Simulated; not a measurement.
## Settings compared: HfPd

input.yaml:

```yaml
crystal:
  lattice:
    - [3.315408, 0.0, 0.0]
    - [0.0, 3.315408, 0.0]
    - [0.0, 0.0, 3.315408]
  atoms:
    - { symbol: Pd, position: [0.5, 0.5, 0.5] }
    - { symbol: Hf, position: [0.0, 0.0, 0.0] }
  symmetry: { tolerance: 0.0003 }
kpoints:
  mp_grid: { grid: [5, 5, 5], shift: [0, 0, 0] }
magnetization:
  spin_polarized: false
scf:
  occupations: { method: cold, width: 0.1597 }
hamiltonian:
  pseudopotentials: { kind: paw }
  xc: r2scan
basis:
  ecutwfc: 500
output:
  forces: true
  stress: true
  eigenvalues: true
relax:
  max_steps: 40
  cell: {}
```

The command:

```bash
dft run input.yaml --threads 1 --pin off --max-ram 2560MiB --backend cpu --events-out ev --progress --plain --runs-dir out
```

Origin of the cell: a known structure type with other elements, at an estimated volume, so it need not be a known compound.

Output of this run (shortened):

```
Pseudopotentials: kind: paw
Pseudopotential: Pd, paw, valence charge 18, recommended cutoff 500 eV (meta_gga), Pd.paw
Pseudopotential: Hf, paw, valence charge 26, recommended cutoff 500 eV (meta_gga), Hf.paw
Functional definition: r2SCAN
  exchange = r2scan_x(k0 = k0, k1 = k1, a1 = a1)
  correlation = r2scan_c
Crystal: 2 atoms, lattice volume = 36.443 Å³
Basis set: ecut = 500 eV, 925 PW (Γ), exchange–correlation on 100×100×100 points (64 copies of the dense FFT grid, shifted against one another)
Bands: 27, of which v1, the nominal top of the filled ones, is band 22 counted from 1 (21 counted from 0)
Symmetry: 48 space group operations
Space group: Pm-3m (ITA 221), of the structure as read, at distance tolerance 9.9e-4 Å
[… 7 lines left out …]
Initial density: superposition of atomic densities (neutral atoms: chi_scale 0, normalization atom), corrected by the library's trained network
Functional: x = r2scan, c = r2scan; τ floored in thin density (d = 2e-4 eV/Å³)
SCF iter   1: F=—  HF=-22719.971681 eV  Δρ=1.46e-2  dr2=1.07e-1  dr2_τ=4.71e-2
SCF iter   2: F=—  HF=-22719.984616 eV  S|Δr|=    0.00e0  Δρ=7.31e-3  dr2=2.11e-2  dr2_τ=2.19e-3
SCF iter   3: F=—  HF=-22719.983545 eV  S|Δr|=    0.00e0  Δρ=4.13e-3  dr2=4.94e-3  dr2_τ=4.21e-4
SCF iter   4: F=—  HF=-22719.983871 eV  S|Δr|=    0.00e0  Δρ=1.59e-3  dr2=1.66e-3  dr2_τ=1.79e-4
SCF iter   5: F=—  HF=-22719.983580 eV  S|Δr|=    0.00e0  Δρ=6.07e-4  dr2=9.28e-5  dr2_τ=8.64e-6
SCF iter   6: F=—  HF=-22719.983630 eV  S|Δr|=    0.00e0  Δρ=1.51e-4  dr2=1.27e-5  dr2_τ=7.32e-7
SCF iter   7: F=—  HF=-22719.983632 eV  S|Δr|=    0.00e0  Δρ=3.01e-5  dr2=1.88e-7  dr2_τ=6.84e-9
SCF iter   8: F=-22719.983632 eV  HF=-22719.983632 eV  S|Δr|=    0.00e0  Δρ=6.75e-6  dr2=1.21e-8  dr2_τ=8.64e-10
relax step   1: F+E_penalty+E_count = -22719.983632 eV  Δ(F+E_penalty+E_count) = +0.000e0 eV  max|allowed force component| = 0.0 eV/Å  Δτ_max = 0.0000 Å  P = +0.013 GPa  Ω = 36.443 Å³  (8 SCF […]
relax step   2: F+E_penalty+E_count = -22719.983632 eV  Δ(F+E_penalty+E_count) = -3.860e-9 eV  max|allowed force component| = 0.0 eV/Å  Δτ_max = 0.0000 Å  P = +0.013 GPa  Ω = 36.443 Å³  stress off target by 1.30e-2 GPa […]
SCF 2 converged in 6 iterations: F = -22719.983632 eV  dr2 = 5.28e-12
basis re-selected at this cell: Δ(F+E_penalty+E_count) = -3.860e-9 eV, ΔP = -0.000 GPa vs the last step (what re-selecting the basis moved, of the pressure what is left beyond the Pulay corre […]
SCF converged after 6 iterations
Stability not checked: this state was not tested for a lower state beside it, because cold or Methfessel-Paxton smearing, or corrected tetrahedra, fill the levels in a way that the test cannot read (fill_not_monotonic; […]
Free energy (F): -22719.983632 eV
Harris-Foulkes:  -22719.983632 eV  (|F-HF|=3.64e-12)
Internal energy: -22719.989013 eV  (E = F + TS)
E sigma→0 (E₀):  -22719.985426 eV
Entropy (-TS):   0.005381 eV (2.691 meV/atom)
Fermi energy:    20.673603 eV
--- Per-component energies (eV) ---
  E_band       = -128.211473
  E_kinetic    = 937.601707
  E_local      = -6718.111983  (includes V_loc(G=0)·N_el)
  E_nonlocal   = -1033.856389
  E_hartree    = 3053.031074
  E_xc         = -444.309619
  E_vxc        = -527.806096  (∫ρ·V_xc dr)
  E_paw        = -10722.619440  (= ΣΔE_a)
  E_vpaw       = 1075.620477  (= ΣTr[D̂ρ^β])
  E_aug_tail   = 0.000101  (compensation charges beyond the density's cutoff)
  E_vtau       = 32.278598  (kinetic-family band-sum trace: ∫τ·v_τ [+ j·A + Jᵃ·Aᵃ] dr)
  E_ewald      = -7791.593899
  E_core_change = -0.130565  (= ΣΔE_core)
  E_smearing   = 0.005381  (= −TS)
  Σ components = -22719.983632   (vs F -22719.983632, Δ=0.00e0)
--- Forces (eV/Å), atoms counted from 1 ---
  atom   1  Pd     0.000000    -0.000000     0.000000
  atom   2  Hf    -0.000000    -0.000000    -0.000000
  max |Σ_I F_I| component: 0.0 eV/Å
--- Stress (GPa, compression-positive) ---
        0.013010       0.000000       0.000000
        0.000000       0.013010       0.000000
        0.000000       0.000000       0.013010
  P = ⅓ Tr σ = 0.0130 GPa (0.130 kbar)
--- Relaxed structure (1 steps of the walk, 1 accepted, 1 SCFs on fresh bases) ---
  F+E_penalty+E_count = -22719.983632 eV   max|allowed force component| = 0.0 eV/Å   (the final SCF, on the basis selected at the relaxed cell)
  cell:  # Å, volume = 36.4427 Å³
    - [3.315408, 0.0, 0.0]
    - [0.0, 3.315408, 0.0]
    - [0.0, 0.0, 3.315408]
  atoms:
    - { symbol: Pd, position: [0.5, 0.5, 0.5] }
    - { symbol: Hf, position: [0.0, 0.0, 0.0] }
```

The same input was run again with these changes:

1. `hamiltonian.hubbard` default → { sites: [{ species: Pd, l: d, u_eff: 6.0 }], double_counting: fll }; `kpoints.mp_grid.shift` [0, 0, 0] → [0.5, 0.5, 0.5]
2. `kpoints.mp_grid.grid` [5, 5, 5] → [8, 8, 8]
3. `scf.initial_density.chi_scale` default → 0.0; `scf.n_extra_bands` default → 32
4. `scf.occupations.width` 0.1597 → 0.025; `basis.ecutrho_ratio` default → 9

| run | end | SCF iterations | volume (Å³/atom) | max force component (eV/Å) | moment (μB) | ΔE(σ→0) (meV/atom) |
| --- | --- | --- | --- | --- | --- | --- |
| base | converged | 14 | 18.22 | 0.000 | – | 0 |
| 1 | converged | 35 | 18.34 | 0.000 | – | – |
| 2 | converged | 29 | 18.17 | 0.000 | – | -17.74 |
| 3 | converged | 14 | 18.22 | 0.000 | – | 0.00 |
| 4 | converged | 14 | 18.22 | 0.000 | – | -0.85 |

Energies are compared only where functional, datasets, charge and starting cell are the same.

Caveats of the base run: no moments, though an odd count or open d shells may carry them; no spin-orbit coupling, though heavy elements are present; the k mesh is coarse if the cell is a metal; the relaxation held the start's symmetry, so the end may be a saddle point; wide smearing.

The base run took 4.3 s on 1 thread of Arm Neoverse V2 (shared host), peak memory 0.36 GiB, from the program's own first density.
